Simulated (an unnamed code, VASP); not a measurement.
# SnS in VASP and in the unnamed code

```xyz
2
Lattice="0.0000 3.2401 3.2401 3.2401 0.0000 3.2401 3.2401 3.2401 0.0000" Properties=species:S:1:pos:R:3 pbc="T T T"
Sn    0.0000    0.0000    0.0000
S     1.6201    1.6201    1.6201
```

The cell was built by a generator and needn't be a form met in nature.

Alike in both runs: task single point; functional HSE06; k mesh 4 × 4 × 4; no spin polarisation.

|  | VASP | unnamed code |
| --- | --- | --- |
| version | VASP 6.6.1 | unnamed code |
| potentials or method | VASP PAW PBE potentials, release 64 (Sn_d, S) | plane waves, PAW |
| plane-wave cutoff (eV) | 520 | 420 |
| occupations | gaussian, width 0.01 eV | fixed |
| valence electrons in the cell | 20 | 20 |

|  | VASP | unnamed code | unnamed code less VASP |
| --- | --- | --- | --- |
| gap on the k mesh at the Fermi level (eV) | 0.47 | 0.47 | 0.000 |
| pressure (GPa) | 0.1 | 0.1 | +0.05 |

The unnamed code warned: «stress_exchange_threshold_loose».

Caveats: the PAW data sets were made with another functional, which shifts forces and pressure a little (VASP); spin-orbit coupling is left out, which moves the levels of the heavy elements. A k mesh can miss the band edges.

Run times:

|  | VASP | unnamed code |
| --- | --- | --- |
| wall time | not given | 12 s |
| run on | 1 core | 4 threads |
| processor | Intel Xeon Platinum 8488C (Sapphire Rapids) | Arm Neoverse N1 |
| launch command | `mpirun -np 1 vasp_std > vasp.out` | `dft run input.yaml --threads 4 --pin off --max-ram 3686MiB --backend cpu --events-out ev --progress --plain --runs-dir out` |

Each run was timed once on a shared host, so it is rough. A time includes anything else that the run computed. The unnamed code was a development build. These times show the scale of the cost.
